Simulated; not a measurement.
**FeP2 in the CdI2-type structure**

Level of theory: DFT, PBE with spin–orbit coupling, two-component spinors; plane waves to 420 eV with PAW datasets, 12×12×8 k-mesh, Gaussian smearing of 0.05 eV; PAW files: the program's generated set soft_2.

```yaml
crystal:
  lattice:
    - [3.00829, 0.00000, 0.00000]
    - [-1.50415, 2.60526, 0.00000]
    - [0.00000, 0.00000, 4.79046]
  atoms:
    - { symbol: Fe, position: [0.00000, 0.00000, 0.00000] }
    - { symbol: P, position: [0.33333, 0.66667, 0.31767] }
    - { symbol: P, position: [0.66667, 0.33333, 0.68233] }
```

This is a trial structure made by placing the elements on a prototype's sites, so it needn't be the stable form.

Starting moments: Fe 2.5 μB on each such atom, all parallel. Spin axis [001] (Cartesian).

The run ends ferromagnetic, with site spin moments Fe 1.21 μB.

The pressure at this geometry is 0.0 GPa.

**Question.** Which orbitals carry the states at the Fermi level, and how many states are there?

**Answer.** Within 0.1 eV of it: Fe 3d 64 %, P 3p 30 % (shares among the projected shells; no valence p shell of Fe is among them). The density of states at the Fermi level is about 1.6 states/eV per cell, averaged over 0.3 eV.

Density of states (tetrahedra, averaged over 0.4 eV; states/eV per cell of 3 atoms; energy in eV from the Fermi level):

```csv
E (eV),DOS
-5.65,1.52
-5.25,1.41
-4.85,1.24
-4.45,0.94
-4.05,0.87
-3.65,1.33
-3.25,2.77
-2.85,3.71
-2.45,3.26
-2.05,3.62
-1.65,2.29
-1.25,2.27
-0.85,2.22
-0.45,1.78
-0.05,1.68
0.35,1.73
0.75,2.06
1.15,1.91
1.55,1.71
1.95,1.24
```

Site moments are of spin, integrated over Gaussian weights of 0.5 Å, which gives about a tenth less on f atoms than spheres do. The moments were started parallel, and the real magnetic order may be another.

Timing: of two timed runs behind this (inputs of 3 atoms), the shorter took 28 s of wall time and the longer 50 s, on 2 threads of Arm Neoverse V2. Among them: PBE single point with spin-orbit coupling, 50 s. Launch command: `dft run input.yaml --threads 2 --pin off --max-ram 2662MiB --backend cpu --events-out ev --progress --plain --runs-dir out`. The hosts were shared with other jobs. The program was a development build.
